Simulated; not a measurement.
**InSb: input and output**

input.yaml

```yaml
crystal:
  lattice:
    - [5.596827, 0.01247, 0.004149]
    - [0.012958, 5.804953, -0.019476]
    - [0.002264, -0.010228, 3.037737]
  atoms:
    - { symbol: In, position: [0.019294, 0.981363, 0.982538] }
    - { symbol: In, position: [0.045822, 0.465284, 0.968686] }
    - { symbol: Sb, position: [0.51448, 0.964082, 0.232615] }
    - { symbol: Sb, position: [0.553652, 0.544231, 0.226212] }
kpoints:
  mp_grid: { grid: [3, 3, 6], shift: [0.0, 0.0, 0.0] }
magnetization:
  spin_polarized: false
scf:
  occupations: { method: cold, width: 0.0198 }
  lower_state_search: "off"
  max_iter: 200
hamiltonian:
  pseudopotentials: { kind: paw }
  xc: pbe
basis:
  ecutwfc: 420
  fft_grid_basis: typed
output:
  forces: true
  stress: true
  eigenvalues: true
  bader: true
  populations: true
  elf: true
  write_potential: true
  volumetric_format: npy
  dos:
    e_range: [-12, 8]
    de: 0.05
    projected: { site_lists: { In: [In], Sb: [Sb] } }
checkpoint:
  read: saved_state
```

Command:

```sh
dft run input.yaml --threads 2 --pin off --max-ram 2560MiB --backend cpu --events-out ev --progress --plain --runs-dir out
```

The run starts from an earlier solution of this cell. 

Excerpt of what it printed:

```
SCF iter   1: F=—  Δρ=3.70e-4  dr2=1.14e-4
SCF iter   2: F=—  S|Δr|=    0.00e0  Δρ=2.10e-4  dr2=3.52e-5
SCF iter   3: F=—  S|Δr|=    0.00e0  Δρ=3.86e-5  dr2=1.65e-6
SCF iter   4: F=-24163.0042 eV  S|Δr|=    0.00e0  Δρ=8.94e-6  dr2=6.75e-8
Free energy (F): -24163.0042 eV
Harris-Foulkes:  -24163.0042 eV  (|F-HF|=6.17e-8)
Internal energy: -24163.0043 eV  (E = F + TS)
E sigma→0 (E₀):  -24163.0042 eV
Entropy (-TS):   0.0001 eV (0.033 meV/atom)
Fermi energy:    11.8776 eV
Step filling:    the computed levels leave a gap of 0.0937 eV = 4.7 smearing widths at the electron count; against every level under it full and every level over it empty, smearing changes F+E_penalty+E_count by +0.121 meV and its σ→0 estimate by +0.077 meV
--- Per-component energies (eV) ---
  E_band       = -288.1948
  E_kinetic    = 909.2818
  E_local      = -5125.7852  (includes V_loc(G=0)·N_el)
  E_nonlocal   = 1458.9025
  E_hartree    = 2229.8417
  E_xc         = -713.5566
  E_vxc        = -399.0235  (∫ρ·V_xc dr)
  E_paw        = -17457.8058  (= ΣΔE_a)
  E_vpaw       = -1591.2580  (= ΣTr[D̂ρ^β])
  E_aug_tail   = 0.0000  (compensation charges beyond the density's cutoff)
  E_ewald      = -5463.8828
  E_smearing   = 0.0001  (= −TS)
--- Forces (eV/Å), atoms counted from 1 ---
  atom   1  In    -0.1783    -0.2624    -0.2216
  atom   2  In     0.3067     0.2845    -0.1675
  atom   3  Sb    -0.0848     5.4251     0.2478
  atom   4  Sb    -0.0436    -5.4472     0.1413
--- Stress (GPa, compression-positive) ---
       14.6046      -1.4276      -0.0900
       -1.4276      29.4129      -0.0214
       -0.0900      -0.0214       7.6434
  P = ⅓ Tr σ = 17.2203 GPa (172.203 kbar)
--- Löwdin populations: 4 sites ---
  site symbol       q [e]
     0     In     13.1060
     1     In     13.0887
     2     Sb     14.8351
     3     Sb     14.8337
  spilling = 0.0024 (of n_electrons = 56.0000)
--- Bader charges: 4 sites ---
  site symbol  charge [e]  shift [e]
     0     In      0.1254     0.0000
     1     In      0.1364     0.0000
     2     Sb     -0.1267     0.0000
     3     Sb     -0.1351     0.0000
```

Origin: a strained cell with displaced atoms, so it need not be a known compound. Caveats: the k mesh is coarse if the cell is a metal; atoms or cell far from equilibrium.

Timing: the run behind this (4 atoms in its input) took 47 s of wall time on 2 threads (processor not recorded). The program was a development build.
